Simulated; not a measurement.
Input and command of a plane-wave DFT calculation:

```yaml
crystal:
  lattice:
    - [3.8540415273, 0.0, 0.0]
    - [0.0, 3.8540415273, 0.0]
    - [0.0, 0.0, 3.8540415273]
  atoms:
    - { symbol: Na, position: [0.0, 0.0, 0.0] }
    - { symbol: Bi, position: [0.5, 0.5, 0.5] }
basis:
  ecutwfc: 420
kpoints:
  mp_grid: { grid: [6, 6, 6] }
hamiltonian:
  xc: pbe
scf:
  occupations: { method: gaussian, width: 0.1 }
  lower_state_search: "off"
output:
  forces: true
  stress: true
  eigenvalues: true
```

```bash
dft run input.yaml --threads 1 --pin off --max-ram 2560MiB --backend cpu --events-out ev --progress --plain --runs-dir out
```

Processor: Arm Neoverse V1, 1 thread, on a host shared with other jobs.

Q: Estimate time, memory and problem size.

A: About 1.6 s on 1 thread of Arm Neoverse V1, with other jobs on the host, peak memory 0.29 GiB. It solves 16 bands at 20 k points (the mesh reduced by the symmetry that the task leaves, which can be less than the crystal's) with about 1141 plane waves, in 7 SCF iterations.
